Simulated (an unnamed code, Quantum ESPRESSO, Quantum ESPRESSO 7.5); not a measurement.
## C2 chain between two Rh chains: ballistic transmission

Aim: the zero-bias transmission with pwcond for this junction: C2 chain between two Rh chains.

Program: Quantum ESPRESSO 7.5. Level of theory: plane-wave DFT, PBE, GBRV ultrasoft pseudopotentials (cross-check by the unnamed code with PAW datasets). Results are calculated unless marked as measured.

## Step 1: Starting point

The cell holds 16 atoms: 14 Rh and 2 C. Its edges and angles: a = 7.500 Å, b = 7.500 Å, c = 34.661 Å, α = 90.0°, β = 90.0°, γ = 90.0°. Regions: left lead, 7 atoms (7 Rh); channel, 2 atoms (2 C); right lead, 7 atoms (7 Rh). Vacuum lies along a and b. The structure is stacked along c, and the current runs across the ab planes.

## Step 2: Self-consistent run

One periodic cell holds a stretch of lead, the junction and more lead; the atoms stay as built.

File scf.in:

```
&control
  prefix = 'scf'
  outdir = './out'
  pseudo_dir = './pseudo'
  calculation = 'scf'
  tprnfor = .true.
/
&system
  ibrav = 0
  nat = 16
  ntyp = 2
  ecutwfc = 34
  ecutrho = 170
  occupations = 'smearing'
  smearing = 'mv'
  degauss = 0.01
/
&electrons
  conv_thr = 1e-07
  mixing_beta = 0.25
  electron_maxstep = 120
  mixing_mode = 'local-TF'
/
ATOMIC_SPECIES
  Rh  102.9055  rh_pbe_v1.4.uspp.F.UPF
  C   12.0110  c_pbe_v1.2.uspp.F.UPF
CELL_PARAMETERS angstrom
  7.50000000000000 0.00000000000000 0.00000000000000
  0.00000000000000 7.50000000000000 0.00000000000000
  0.00000000000000 0.00000000000000 34.66139999999999
ATOMIC_POSITIONS crystal
  Rh  0.500000000000 0.500000000000 0.000000000000
  Rh  0.500000000000 0.500000000000 0.066356234890
  Rh  0.500000000000 0.500000000000 0.132712469779
  Rh  0.500000000000 0.500000000000 0.199068704669
  Rh  0.500000000000 0.500000000000 0.265424939558
  Rh  0.500000000000 0.500000000000 0.331781174448
  Rh  0.500000000000 0.500000000000 0.398137409337
  C   0.500000000000 0.500000000000 0.449078802357
  C   0.500000000000 0.500000000000 0.484564962754
  Rh  0.500000000000 0.500000000000 0.535506355773
  Rh  0.500000000000 0.500000000000 0.601862590663
  Rh  0.500000000000 0.500000000000 0.668218825552
  Rh  0.500000000000 0.500000000000 0.734575060442
  Rh  0.500000000000 0.500000000000 0.800931295331
  Rh  0.500000000000 0.500000000000 0.867287530221
  Rh  0.500000000000 0.500000000000 0.933643765110
K_POINTS automatic
  1 1 3 0 0 0
```

Launch:

```
> OMP_NUM_THREADS=1 mpirun -n 4 pw.x -nk 1 -in scf.in > scf.out
```

Log:

```text
Program PWSCF v.7.5 starts
[citation notice left out]

     Parallel version (MPI & OpenMP), running on       4 processor cores
     Number of MPI processes:                 4
     Threads/MPI process:                     1

     MPI processes distributed on     1 nodes
[...]
Current dimensions of program PWSCF are:
     Max number of different atomic species (ntypx) = 10
     Max number of k-points (npk) =  40000
     Max angular momentum in pseudopotentials (lmaxx) =  4
     Message from routine setup:
     using ibrav=0 with symmetry is DISCOURAGED, use correct ibrav instead

     R & G space division:  proc/nbgrp/npool/nimage =       4
     Subspace diagonalization in iterative solution of the eigenvalue problem:
     a serial algorithm will be used

     Parallelization info
     --------------------
     sticks:   dense  smooth     PW     G-vecs:    dense   smooth      PW
     Min         677     544    138               123121    88094   11184
     Max         678     545    139               123148    88107   11197
     Sum        2709    2177    553               492515   352403   44763

     Using Slab Decomposition

     bravais-lattice index     =            0
     lattice parameter (alat)  =      14.1729  a.u.
     unit-cell volume          =   13157.2531 (a.u.)^3
     number of atoms/cell      =           16
     number of atomic types    =            2
     number of electrons       =       218.00
     number of Kohn-Sham states=          131
     kinetic-energy cutoff     =      34.0000  Ry
     charge density cutoff     =     170.0000  Ry
     scf convergence threshold =      1.0E-07
     mixing beta               =       0.2500
     number of iterations used =            8  local-TF  mixing
     Exchange-correlation= SLA  PW   PBE  PBE
                           (   1   4   3   4   0   0   0)

     celldm(1)=  14.172946  celldm(2)=   0.000000  celldm(3)=   0.000000
     celldm(4)=   0.000000  celldm(5)=   0.000000  celldm(6)=   0.000000

     crystal axes: (cart. coord. in units of alat)
               a(1) = (   1.000000   0.000000   0.000000 )
               a(2) = (   0.000000   1.000000   0.000000 )
               a(3) = (   0.000000   0.000000   4.621520 )

     reciprocal axes: (cart. coord. in units 2 pi/alat)
               b(1) = (  1.000000  0.000000  0.000000 )
               b(2) = (  0.000000  1.000000  0.000000 )
               b(3) = (  0.000000  0.000000  0.216379 )

     PseudoPot. # 1 for Rh read from file:
     ./pseudo/rh_pbe_v1.4.uspp.F.UPF
     Pseudo is Ultrasoft + core correction, Zval = 15.0
     Generated by new atomic code, or converted to UPF format
     Using radial grid of  969 points,  7 beta functions with:
                l(1) =   0
                l(2) =   0
                l(3) =   1
                l(4) =   1
                l(5) =   2
                l(6) =   2
                l(7) =   2
     Q(r) pseudized with  8 coefficients,  rinner =    1.200   1.200   1.200
                                                       1.200   1.200

     PseudoPot. # 2 for C  read from file:
     ./pseudo/c_pbe_v1.2.uspp.F.UPF
     Pseudo is Ultrasoft + core correction, Zval =  4.0
     Generated by new atomic code, or converted to UPF format
     Using radial grid of  721 points,  4 beta functions with:
                l(1) =   0
                l(2) =   0
                l(3) =   1
                l(4) =   1
     Q(r) pseudized with  8 coefficients,  rinner =    1.100   1.100   1.100

     atomic species   valence    mass     pseudopotential
     Rh               15.00   102.90550     Rh( 1.00)
     C                 4.00    12.01100     C ( 1.00)

      8 Sym. Ops. (no inversion) found

   Cartesian axes

     site n.     atom                  positions (alat units)
         1        Rh     tau(   1) = (   0.5000000   0.5000000   0.0000000  )
         2        Rh     tau(   2) = (   0.5000000   0.5000000   0.3066667  )
         3        Rh     tau(   3) = (   0.5000000   0.5000000   0.6133333  )
         4        Rh     tau(   4) = (   0.5000000   0.5000000   0.9200000  )
         5        Rh     tau(   5) = (   0.5000000   0.5000000   1.2266667  )
         6        Rh     tau(   6) = (   0.5000000   0.5000000   1.5333333  )
         7        Rh     tau(   7) = (   0.5000000   0.5000000   1.8400000  )
         8        C      tau(   8) = (   0.5000000   0.5000000   2.0754267  )
         9        C      tau(   9) = (   0.5000000   0.5000000   2.2394267  )
        10        Rh     tau(  10) = (   0.5000000   0.5000000   2.4748533  )
        11        Rh     tau(  11) = (   0.5000000   0.5000000   2.7815200  )
        12        Rh     tau(  12) = (   0.5000000   0.5000000   3.0881867  )
        13        Rh     tau(  13) = (   0.5000000   0.5000000   3.3948533  )
        14        Rh     tau(  14) = (   0.5000000   0.5000000   3.7015200  )
        15        Rh     tau(  15) = (   0.5000000   0.5000000   4.0081867  )
        16        Rh     tau(  16) = (   0.5000000   0.5000000   4.3148533  )

     number of k points=     2  Marzari-Vanderbilt smearing, width (Ry)=  0.0100
                       cart. coord. in units 2pi/alat
        k(    1) = (   0.0000000   0.0000000   0.0000000), wk =   0.6666667
        k(    2) = (   0.0000000   0.0000000   0.0721263), wk =   1.3333333

     Dense  grid:   492515 G-vectors     FFT dimensions: (  60,  60, 288)

     Smooth grid:   352403 G-vectors     FFT dimensions: (  54,  54, 243)

     Estimated max dynamical RAM per process >     821.12 MB

     Estimated total dynamical RAM >       3.21 GB

     Initial potential from superposition of free atoms

     starting charge     210.9985, renormalised to     218.0000

     negative rho (up, down):  7.737E-01 0.000E+00
     Starting wfcs are  176 randomized atomic wfcs

     total cpu time spent up to now is        4.7 secs

     per-process dynamical memory:   179.6 Mb

     Self-consistent Calculation

     iteration #  1     ecut=    34.00 Ry     beta= 0.25
     Davidson diagonalization with overlap
     ethr =  1.00E-02,  avg # of iterations =  2.0

     negative rho (up, down):  8.824E-01 0.000E+00

     total cpu time spent up to now is       15.3 secs

     total energy              =   -2415.23760037 Ry
     estimated scf accuracy    <     146.73765204 Ry

     iteration #  2     ecut=    34.00 Ry     beta= 0.25
[...]
negative rho (up, down):  9.842E-01 0.000E+00

[...]
total energy              =   -2416.16274091 Ry
     estimated scf accuracy    <       8.11952918 Ry

[...]
negative rho (up, down):  8.440E-01 0.000E+00

[...]
total energy              =   -2415.90335429 Ry
     estimated scf accuracy    <       0.02669905 Ry

     iteration # 12     ecut=    34.00 Ry     beta= 0.25
[...]
negative rho (up, down):  7.932E-01 0.000E+00

[...]
total energy              =   -2415.89866538 Ry
     estimated scf accuracy    <       0.38293854 Ry

     iteration # 13     ecut=    34.00 Ry     beta= 0.25
[...]
negative rho (up, down):  7.884E-01 0.000E+00

[...]
total energy              =   -2415.90058965 Ry
     estimated scf accuracy    <       0.01141674 Ry

     iteration # 14     ecut=    34.00 Ry     beta= 0.25
[...]
negative rho (up, down):  7.765E-01 0.000E+00

[...]
total energy              =   -2415.90025741 Ry
     estimated scf accuracy    <       0.01192607 Ry

[...]
iteration # 21     ecut=    34.00 Ry     beta= 0.25
[...]
negative rho (up, down):  7.508E-01 0.000E+00

[...]
total energy              =   -2415.89972786 Ry
     estimated scf accuracy    <       0.00002128 Ry

     iteration # 22     ecut=    34.00 Ry     beta= 0.25
[...]
negative rho (up, down):  7.510E-01 0.000E+00

[...]
total energy              =   -2415.89973479 Ry
     estimated scf accuracy    <       0.00001670 Ry

     iteration # 23     ecut=    34.00 Ry     beta= 0.25
[...]
negative rho (up, down):  7.511E-01 0.000E+00

[...]
total energy              =   -2415.89973757 Ry
     estimated scf accuracy    <       0.00000209 Ry

     iteration # 24     ecut=    34.00 Ry     beta= 0.25
[...]
negative rho (up, down):  7.510E-01 0.000E+00

[...]
total energy              =   -2415.89973835 Ry
     estimated scf accuracy    <       0.00000106 Ry

     iteration # 25     ecut=    34.00 Ry     beta= 0.25
[...]
negative rho (up, down):  7.510E-01 0.000E+00

[...]
total energy              =   -2415.89973889 Ry
     estimated scf accuracy    <       0.00000105 Ry

     iteration # 26     ecut=    34.00 Ry     beta= 0.25
[...]
negative rho (up, down):  7.510E-01 0.000E+00

[...]
total energy              =   -2415.89973931 Ry
     estimated scf accuracy    <       0.00000035 Ry

     iteration # 27     ecut=    34.00 Ry     beta= 0.25
[...]
negative rho (up, down):  7.510E-01 0.000E+00

[...]
total energy              =   -2415.89973935 Ry
     estimated scf accuracy    <       0.00000014 Ry

     iteration # 28     ecut=    34.00 Ry     beta= 0.25
[...]
negative rho (up, down):  7.510E-01 0.000E+00

[...]
End of self-consistent calculation

          k = 0.0000 0.0000 0.0000 ( 44161 PWs)   bands (ev):

   -49.9608 -49.9230 -49.8605 -49.7745 -49.6749 -49.5129 -49.3139 -49.1447
   -48.9832 -48.7883 -48.6069 -48.4872 -48.3933 -48.3379 -48.0811 -48.0811
   -48.0797 -48.0797 -48.0551 -48.0551 -48.0191 -48.0191 -47.9883 -47.9883
   -47.9804 -47.9804 -47.9612 -47.9612 -47.9331 -47.9331 -47.9292 -47.9292
   -47.9129 -47.9129 -47.8798 -47.8798 -47.8708 -47.8708 -47.8332 -47.8332
   -47.8327 -47.8327 -16.5368 -10.1008  -8.7843  -7.9870  -7.7190  -7.1661
    -6.6494  -6.6222  -6.6222  -6.2557  -6.2557  -6.1901  -6.1901  -5.8654
    -5.8654  -5.8230  -5.8230  -5.8001  -5.2346  -5.2346  -5.2165  -5.1844
    -5.1844  -4.3819  -4.3819  -4.3602  -4.3602  -4.2692  -3.8735  -3.8665
    -3.8371  -3.8290  -3.7728  -3.7663  -3.7207  -3.6738  -3.6693  -3.5819
    -3.5782  -3.5381  -3.4921  -3.4898  -3.4494  -3.4135  -3.4135  -3.3869
    -3.3869  -3.3531  -3.3519  -3.3264  -3.2194  -3.2191  -3.1235  -3.1234
    -3.1138  -3.0022  -2.9982  -2.9971  -2.8848  -2.8844  -2.8108  -2.8102
    -2.7961  -2.7618  -2.7616  -2.7609  -2.7315  -2.7299  -2.4470  -2.4141
    -2.4141  -2.4128  -2.4128  -2.3192  -2.0737  -1.9812  -1.7560  -1.6743
    -1.6667  -1.6667  -1.6326  -1.6326  -1.3313  -0.4833   0.2680   0.7073
     0.7074   0.7573   0.7574

          k = 0.0000 0.0000 0.0721 ( 44022 PWs)   bands (ev):

   -49.9603 -49.9227 -49.8601 -49.7743 -49.6753 -49.5127 -49.3134 -49.1443
   -48.9821 -48.7880 -48.6069 -48.4864 -48.3927 -48.3377 -48.0806 -48.0806
   -48.0796 -48.0796 -48.0549 -48.0549 -48.0189 -48.0189 -47.9880 -47.9880
   -47.9801 -47.9801 -47.9611 -47.9611 -47.9331 -47.9331 -47.9289 -47.9289
   -47.9130 -47.9130 -47.8794 -47.8794 -47.8705 -47.8705 -47.8330 -47.8330
   -47.8323 -47.8323 -16.5368 -10.1007  -8.7836  -8.0030  -7.6742  -7.2371
    -6.6216  -6.6216  -6.5588  -6.2769  -6.2769  -6.1313  -6.1313  -5.9950
    -5.9950  -5.9133  -5.6594  -5.6594  -5.4475  -5.4475  -5.0908  -4.9478
    -4.9478  -4.6689  -4.6689  -4.3955  -4.0585  -4.0585  -3.8727  -3.8648
    -3.8367  -3.8296  -3.7722  -3.7662  -3.7291  -3.7291  -3.6739  -3.6691
    -3.5883  -3.5806  -3.5773  -3.5380  -3.4920  -3.4904  -3.4494  -3.3514
    -3.3508  -3.3354  -3.2215  -3.2209  -3.1215  -3.1214  -3.1190  -3.1052
    -3.0647  -3.0647  -2.9999  -2.9994  -2.8831  -2.8819  -2.8125  -2.8115
    -2.8106  -2.7593  -2.7586  -2.7326  -2.7326  -2.7308  -2.7302  -2.6825
    -2.4269  -2.3577  -2.1135  -2.1135  -2.0250  -1.9786  -1.8510  -1.8510
    -1.7740  -1.7486  -1.5345  -1.5345  -1.2325  -0.5707   0.3522   0.6362
     0.6362   0.8966   0.8966

     the Fermi energy is    -2.6973 ev

!    total energy              =   -2415.89973939 Ry
     estimated scf accuracy    <       0.00000002 Ry
     smearing contrib. (-TS)   =      -0.00333801 Ry
     internal energy E=F+TS    =   -2415.89640138 Ry

     The total energy is F=E-TS. E is the sum of the following terms:
     one-electron contribution =   -3357.70936042 Ry
     hartree contribution      =    1694.08098531 Ry
     xc contribution           =    -424.06185932 Ry
     ewald contribution        =    -328.20616695 Ry

     convergence has been achieved in  28 iterations

     negative rho (up, down):  7.510E-01 0.000E+00

     Forces acting on atoms (cartesian axes, Ry/au):

     atom    1 type  1   force =     0.00000000    0.00000000   -0.00082042
     atom    2 type  1   force =     0.00000000    0.00000000   -0.00280905
     atom    3 type  1   force =     0.00000000    0.00000000    0.00705141
     atom    4 type  1   force =     0.00000000    0.00000000    0.00253506
     atom    5 type  1   force =     0.00000000    0.00000000   -0.02150755
     atom    6 type  1   force =     0.00000000    0.00000000    0.00779756
     atom    7 type  1   force =     0.00000000    0.00000000   -0.10109962
     atom    8 type  2   force =     0.00000000    0.00000000   -0.13096131
     atom    9 type  2   force =     0.00000000    0.00000000    0.13086768
     atom   10 type  1   force =     0.00000000    0.00000000    0.10110206
     atom   11 type  1   force =     0.00000000    0.00000000   -0.00778981
     atom   12 type  1   force =     0.00000000    0.00000000    0.02151603
     atom   13 type  1   force =     0.00000000    0.00000000   -0.00252158
     atom   14 type  1   force =     0.00000000    0.00000000   -0.00703535
     atom   15 type  1   force =     0.00000000    0.00000000    0.00283052
     atom   16 type  1   force =     0.00000000    0.00000000    0.00084437

     Total force =     0.236424     Total SCF correction =     0.000287

[...]
=------------------------------------------------------------------------------=
   JOB DONE.
=------------------------------------------------------------------------------=
```

Wall time 4.4 min (4 MPI ranks of Arm Neoverse V2, shared host); peak memory 3.2 GiB; 17 min of CPU time.

This step gave:

| Quantity | Value |
| --- | --- |
| free energy | -32869.9905 eV |
| Fermi energy | -2.697 eV |

The program's own clock; routines nest. Time by routine:

```csv
routine,wall time (s),calls
PWSCF,261.6,1
electrons,254.3,1
c_bands,172.5,28
cegterg,168.5,56
h_psi,100.8,188
fftw,72.86,38304
vloc_psi,63.05,188
sum_band,44.67,28
calbec,28.31,252
newd,19.34,29
add_vuspsi,18.52,188
s_psi,18.5,188
h_psi:calbec,18.42,188
mix_rho,16.01,28
```

The run needed 28 iterations to bring the estimated error under 1e-07 Ry; the largest force on any atom, held or free, is 3.37 eV/Å.

(Continued in part 2 of 4.)

[Logs are printed without paths, hosts, clocks, repeated set-up lines and the standing remarks that a program may print on its own settings, such as how far it seeks lower states.]

[Hosts, paths, dates, database ids (printed as entryN), source tags and the programs' standing remarks are cut or masked in the printed files.]

[Maps of the electrostatic potential energy from the unnamed code leave out the sawtooth potential of an applied field or a dipole correction, so their vacuum need not be flat; planar profiles and work functions include it.]
